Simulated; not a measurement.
The calculation used an electronic-structure code, DFT PBE, scalar-relativistic, plane waves, PAW. All cells share a 420 eV cutoff and Γ-centred k meshes spaced at most about 0.3 Å⁻¹ (about 0.25 or finer for metals, 2π included). No spin polarisation.

All energies are static (0 K, no zero-point motion).

Two relaxed structures of SbS5:

A.

```
Sb S
1.0
     3.45325    1.99374    3.57622
    -3.45325    1.99374    3.57622
     0.00000   -3.98747    3.57622
Sb S
1 5
Direct
  0.50000 0.50000 0.50000
  0.50000 0.50000 0.00000
  0.21569 0.21569 0.21569
  0.00000 0.50000 0.50000
  0.50000 0.00000 0.50000
  0.78431 0.78431 0.78431
```

B.

```
Sb S
1.0
     0.00000    3.78819    3.78819
     3.78819    0.00000    3.78819
     3.78819    3.78819    0.00000
Sb S
1 5
Direct
  0.00000 0.00000 0.00000
  0.25000 0.25000 0.25000
  0.61762 0.61762 0.61762
  0.14714 0.61762 0.61762
  0.61762 0.14714 0.61762
  0.61762 0.61762 0.14714
```

Task: Which is lower in energy, and by how much?

Result: A is lower, by 0.71 eV/atom. A has space group R-3m (No. 166), 24.6 Å³/atom and no gap on its mesh; B has space group F-43m (No. 216), 18.1 Å³/atom and no gap. Counting S atoms around Sb (those within 1.25 times the shortest such distance or 1.15 times the sum of covalent radii, 1.27 where that leaves under three; a plus sign parts nearer from farther groups; the shortest distance is added where it exceeds 1.18 times the sum of covalent radii), A has Sb 6+2 and B has Sb 16 from 3.2 Å. A holds S–S nets (shortest 2.36 Å); in B the shortest S–S distance is 2.52 Å, near bonding range too. The lower one is the more open, so pressure narrows the difference. Even the lower one lies +0.25 eV/atom against the reference forms of the elements (uncorrected), so neither is stable at this level. In A, Sb has 6 S at 2.68 Å and 2 S at 3.05 Å; S on a site of symmetry 2/m is surrounded by 2 S at 2.36 Å and 2 Sb at 2.68 Å; around S on a site of symmetry 3m lie 3 S at 2.36 Å and 1 Sb at 3.05 Å. In B, Sb has 16 S at 3.16–3.28 Å; S on a site of symmetry -43m has 12 S at 3.13 Å and 4 Sb at 3.28 Å; S on a site of symmetry 3m has 3 S at 2.52 Å, 3 S at 2.84 Å, 3 S at 3.13 Å and 3 Sb at 3.16 Å. Both come from invented guesses.

Spin–orbit coupling, which can matter for Sb, is left out. In R-3m, F-43m an odd number of electrons in the primitive cell allows no gap without spin; a larger cell or a magnetic state could open one. Cells relaxed within their symmetry can be saddle points.
